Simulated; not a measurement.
A run on LaN (rocksalt) left the output below. The cell was relaxed with r2SCAN and then strained (uniaxial -1.81 % along z, other directions held), with the atoms relaxed again with r2SCAN; k points keep the names of the unstrained zone.

Structure:
```cif
data_structure
_symmetry_space_group_name_H-M 'P 1'
_symmetry_Int_Tables_number 1
_cell_length_a 3.7178
_cell_length_b 3.7178
_cell_length_c 3.7516
_cell_angle_alpha 59.699
_cell_angle_beta 59.699
_cell_angle_gamma 60.602
_cell_volume 36.66
loop_
_atom_site_label
_atom_site_type_symbol
_atom_site_fract_x
_atom_site_fract_y
_atom_site_fract_z
_atom_site_occupancy
La1 La 0.00000 0.00000 0.00000 1
N1 N 0.50000 0.50000 0.50000 1
```

The output, standing remarks left out:
```
scf.n_extra_bands = 4 over 8 filled bands (N_el = 16.0): the run solves 12 bands
Functional definition: PBE
Crystal: 2 atoms, lattice volume = 36.660 Å³
Basis set: ecut = 420 eV, 725 PW (Γ)
Symmetry: 16 space group operations
Space group: I4/mmm (ITA 139)
k-points: 59 of 512
preconditioner: auto → none  [σ=0.020 eV  ℏωp=22.9 eV]
SCF converged after 6 iterations
Free energy (F): -6636.639582 eV
Internal energy: -6636.639266 eV  (E = F + TS)
E sigma→0 (E₀):  -6636.639424 eV
Entropy (-TS):   -0.000315 eV (-0.158 meV/atom)
Fermi energy:    11.936881 eV
--- Per-component energies (eV) ---
  E_band       = 8.331297
  E_kinetic    = 321.710825
  E_local      = -409.929820
  E_nonlocal   = 141.767639
  E_hartree    = 131.221571
  E_xc         = -200.339129
  E_vxc        = -225.076486
  E_paw        = -5543.564332
  E_vpaw       = -82.584647
  E_ewald      = -1077.506110
  E_smearing   = -0.000315
--- Forces (eV/Å), atoms counted from 1 ---
  atom   1  La      0.00000      0.00000      0.00000
  atom   2  N       0.00000      0.00000      0.00000
--- Stress (GPa, compression-positive) ---
        1.887960       0.000000       0.000000
        0.000000       1.887960       0.000000
        0.000000       0.000000       4.282192
  P = ⅓ Tr σ = 2.6860 GPa (26.860 kbar)
--- Band table (eV; the first three rows and the last of 59) ---
  k-point 0: bands = […, -2.3044, -2.3044, -0.0255, 11.4003, 11.4003, 11.4906, 14.6403, 14.6403, 14.7987, 14.9193]
  k-point 1: bands = […, -2.3289, -2.3227, 0.4466, 10.8893, 11.0864, 11.1466, 14.2390, 14.8373, 14.9187, 15.5178]
  k-point 2: bands = […, -2.3869, -2.3631, 1.1914, 9.8944, 10.4699, 10.5056, 14.2818, 15.2050, 15.2412, 15.8736]
  k-point 58: bands = […, -2.9293, -2.9293, -0.2286, 11.7217, 11.7217, 11.7914, 12.0814, 15.5598, 15.6460, 15.8186]
```

The file bands.tsv (bands near the Fermi energy, numbered from 0, rounded):
```tsv
# k_distance	band_3	band_4	band_5	band_6	band_7	band_8	band_9	band_10	band_11
# fermi_ev = 11.936881
# [0, 0, 0] at k_distance = 0.000000
# [0.5, 0, 0.5] at k_distance = 1.184274
# [0.625, 0.25, 0.625] at k_distance = 1.606855
# [0.375, 0.375, 0.75] at k_distance = 2.334318
# [0.5, 0.5, 0.5] at k_distance = 3.068474
# [0.5, 0.25, 0.75] at k_distance = 3.913636
# [0.5125, 0.025, 0.5125] at k_distance = 4.476974
# [0.45, 0, 0.45] at k_distance = 4.602715
# levels_relative_to = fermi_ev
0.000	-14.241	-11.962	-0.537	-0.537	-0.446	2.703	2.703	2.862	2.982
1.184	-14.792	-12.145	-0.265	-0.117	-0.096	-0.020	3.645	3.742	3.841
1.607	-14.663	-11.280	-1.509	-1.070	-0.339	1.608	3.487	3.580	3.813
2.334	-14.709	-11.365	-1.498	-1.063	-0.157	1.542	3.446	3.538	3.858
3.068	-14.355	-10.028	-3.139	-2.145	-2.138	3.273	3.528	3.534	4.028
3.914	-15.266	-11.237	-1.905	-0.479	-0.325	2.481	2.492	3.747	3.795
4.477	-14.797	-12.132	-0.308	-0.164	-0.023	-0.016	3.644	3.741	3.841
4.603	-14.779	-12.075	-0.286	-0.192	-0.138	-0.057	3.650	3.743	3.833
```
In order the rows are Γ, X, U, K, L, W, (0.512, 0.025, 0.512), Γ–X (0.90).

Problem. Reconstruct the input.

Solution.
```yaml
crystal:
  # lattice and atoms as above
kpoints:
  mp_grid: { grid: [8, 8, 8] }
  band_path:
    path:
      - [0.0, 0.0, 0.0]
      - [0.5, 0.0, 0.5]
      - [0.625, 0.25, 0.625]
      - [0.375, 0.375, 0.75]
      - [0.5, 0.5, 0.5]
      - [0.5, 0.25, 0.75]
      - [0.5125, 0.025, 0.5125]
      - [0.45, 0.0, 0.45]
    npoints: 1
hamiltonian:
  xc: pbe
scf:
  occupations: { method: fermi_dirac, width: 0.02 }
  n_extra_bands: 4
output:
  forces: true
  stress: true
  eigenvalues: true
```
A single point prints forces and stress when the output block asks for them. This is the file that was run; thresholds and some counts can't be read off the log exactly.

PBE gives no gap: the lowest nominally empty band dips 0.05 eV below the top of the last filled one (its bottom at Γ–X (0.90 of the way from Γ), the top at k = (3/8, -1/2, -1/8)), so the cell is a metal or semimetal at this level.

No spin polarisation and no zero-point or thermal motion.

The runs are scalar-relativistic, without spin-orbit coupling.

Cost: the PBE single point behind this (2 atoms in its input) took 1.3 s (wall time) on 4 threads (processor not recorded). The program was a development build.
